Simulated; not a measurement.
This Al2GaSb3 structure is the end of a relaxation. The cell was found from a structure generator's guess, not taken from experiment.

Computed with DFT PBE, scalar-relativistic, plane waves, PAW. Cutoff 420 eV, Γ-centred mesh, Gaussian smearing, no spin polarisation.

```
Al Ga Sb
1.0
     4.38590    0.00000    0.00000
    -2.19295    3.79830    0.00000
     0.00000    0.00000   21.67245
Al Ga Sb
4 2 6
Direct
  0.00000 0.00000 0.16679
  0.66667 0.33333 0.99988
  0.66667 0.33333 0.33353
  0.66667 0.33333 0.66661
  0.00000 0.00000 0.50043
  0.00000 0.00000 0.83364
  0.00000 0.00000 0.29155
  0.00000 0.00000 0.62494
  0.00000 0.00000 0.95815
  0.66667 0.33333 0.12473
  0.66667 0.33333 0.45839
  0.66667 0.33333 0.79156
```

Formation energies are uncorrected and refer to the elements' standard structures at the same level.

Problem. What space group does it have?

Solution. P3m1 (No. 156), with Al and Ga ordered on wurtzite sites. Conventional cell: a = 4.386 Å, c = 21.672 Å. Around Al on its first site lie 4 Sb at 2.69–2.70 Å; around Al on its second site lie 4 Sb at 2.69–2.71 Å; around Ga on its first site lie 4 Sb at 2.69–2.70 Å; Sb on its first site is surrounded by 4 Al at 2.69–2.70 Å; 8 more sites not described.

Problem. How far does it lie from the elements in energy?

Solution. −0.160 eV/atom. It lies below the elements, which doesn't yet make it stable against other compounds or structures.

Problem. Is it a metal?

Solution. No, the gap on the 12×12×2 mesh is 0.26 eV.

The last run used a 12×12×2 mesh (in the run's order of axes) for its 12-atom cell and Gaussian smearing of 0.01 eV. These runs have no spin–orbit coupling, which can matter for Sb. Kohn–Sham gaps at this level usually fall short of measured ones. The missing spin–orbit coupling can work the other way here. Small gaps are read on the mesh alone, and bands can cross between its points. A later test with randomly moved atoms came back to the same energy, though modes that don't fit the test's cell weren't probed.

Wall-clock times with 12 atoms in the input, where recorded: PBE single point, 2.9 s; PBE cell relaxation, 35 s. They ran on 4 threads of Intel Xeon 6975P-C (Granite Rapids). Launch command: `dft run input.yaml --threads 4 --pin off --max-ram 8192MiB --backend cpu --events-out ev --progress --plain --runs-dir out`. Each time covers all that its run computed. The hosts were shared with other jobs. The program was a development build.
